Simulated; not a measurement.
Rocksalt SrTe, relaxed with r2SCAN. It is cubic, Fm-3m (No. 225); conventional cell a = 6.706 Å, 37.69 Å³ an atom. Sr has 6 Te at 3.35 Å; Te has 6 Sr at 3.35 Å.

The axes x, y and z are those of this cell:
```
Sr Te
1.0
     0.00000    3.35276    3.35276
     3.35276    0.00000    3.35276
     3.35276    3.35276    0.00000
Sr Te
1 1
Direct
  0.00000 0.00000 0.00000
  0.50000 0.50000 0.50000
```

Unstrained: PBE gives an indirect gap of 1.769 eV, from Γ to X; the least direct gap is 2.491 eV at X. The r2SCAN gap is indirect, 2.170 eV (Γ to X), below the direct gap of 2.908 eV at X. With HSE06 the valence top lies at Γ and the conduction bottom at X, 2.492 eV higher; the smallest vertical gap, at X, is 3.295 eV. Meshes: PBE 6×6×6, r2SCAN 6×6×6, HSE06 4×4×4. Strains are changes of length per length, and xy shears are angles. After each strain the atoms were relaxed again with r2SCAN within the symmetry that the strain leaves, so tilts or polar shifts that break it weren't tested; points keep the names that they have in the unstrained zone. No spin polarisation and no zero-point or thermal motion.

Q: One strain changed the r2SCAN stress by xx +0.02, yy +0.02, zz -0.03, xy +0.80 GPa (compression positive) and the gap by -0.135 eV (PBE), -0.140 eV (r2SCAN), -0.143 eV (HSE06). Which kind of strain was it, and roughly how large?

A: Xy shear, engineering strain (angle) -4.85 %. The pattern of the stress gives the kind; the size needs the stiffness, so it is an estimate.

Q: One strain changed the r2SCAN stress by xx +3.45, yy +3.45, zz +0.69 GPa (compression positive) and the gap by -0.177 eV (PBE), -0.179 eV (r2SCAN), -0.184 eV (HSE06). Which kind of strain was it, and roughly how large?

A: Biaxial -3.01 % in x and y, z held. The pattern of the stress gives the kind; the size needs the stiffness, so it is an estimate.

Q: Estimate what uniaxial -0.97 % along z, other directions held does to the gap.

A: PBE: the gap goes from 1.769 to 1.737 eV (-0.032 eV); with r2SCAN the top three valence levels at Γ, degenerate before, become 1+2 from the top over 11 meV. r2SCAN: the gap goes from 2.170 to 2.136 eV (-0.034 eV). HSE06: the gap goes from 2.492 to 2.460 eV (-0.032 eV). The r2SCAN energy rises by 1.0 meV an atom.

No spin-orbit coupling is included; it can move band edges with weight on the heavy atoms by tenths of an eV.

The meshes of the hybrids are coarse, so their gaps aren't converged to the digits shown.

The splittings at Γ are without spin-orbit coupling, which regroups them where it is of like size or larger.

Wall-clock times with 2 atoms in the input: PBE single point (4 runs), 1.1 to 3.4 s each; r2SCAN single point (4 runs), 2.9 to 8 s each; HSE06 single point (4 runs), 28 to 85 s each. They ran on 2 to 4 threads of Arm Neoverse V1 (where recorded). Launch command of the longest: `dft run input.yaml --threads 4 --pin off --max-ram 3686MiB --backend cpu --events-out ev --progress --plain --runs-dir out`. The times give a sense of scale, and aren't a controlled comparison. Some hosts were shared, so the times are rough. The program was a development build.
